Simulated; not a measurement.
**Structure relaxation of TiOF2**

Method: DFT PBE, scalar-relativistic, plane waves, PAW. Cutoff 420 eV, Γ-centred k mesh, Gaussian smearing, no spin polarisation in the final step.

TiOF2 was placed on the sites of a reported LiRhO2 cell (R-3m, No. 166), with O in place of Li, Ti in place of Rh, F in place of O, at a guessed volume.

```yaml
crystal:
  lattice:
    - [1.74269, 1.00614, 5.50122]
    - [-1.74269, 1.00614, 5.50122]
    - [0.00000, -2.01229, 5.50122]
  atoms:
    - { symbol: Ti, position: [0.00000, 0.00000, 0.00000] }
    - { symbol: O, position: [0.50000, 0.50000, 0.50000] }
    - { symbol: F, position: [0.25000, 0.25000, 0.25000] }
    - { symbol: F, position: [0.75000, 0.75000, 0.75000] }
```

Cell and atoms relax at zero pressure; the relaxation can't lower the symmetry of the start. After a coarse first stage the cell is made exact in the group found at 0.06 Å.

The zero of energy is the elements' standard structures at the same level (F₂, O₂ as molecules); no fitted shifts are applied.

What does it relax into?

It keeps R-3m (No. 166), but not the shape of the type it started on. Conventional cell: a = 3.458 Å, c = 11.234 Å. Ti is coordinated by 6 F at 2.08 Å; around O lie 8 F at 2.38–2.44 Å and 6 Ti at 2.74 Å; F has 3 Ti at 2.08 Å, 3 F at 2.30 Å and 4 O at 2.38–2.44 Å.

```
Ti O F
1.0
     1.72894    0.99820    3.74452
    -1.72894    0.99820    3.74452
     0.00000   -1.99640    3.74452
Ti O F
1 1 2
Direct
  0.00000 0.00000 0.00000
  0.50000 0.50000 0.50000
  0.28258 0.28258 0.28258
  0.71742 0.71742 0.71742
```

What are its volume, energy, density and gap?

The volume per atom is 9.69 Å³. The density is 4.36 g/cm³. The energy over the elements is -1.855 eV/atom and the gap on the 12×12×12 mesh is 0.52 eV.

The final run used a 12×12×12 mesh on its 4-atom cell and 0.02 eV smearing. A structure relaxed within its symmetry needn't be a true minimum.

Cost: 3 runs of about 2.3 core-minutes in all, on Arm Neoverse V1 (shared hosts).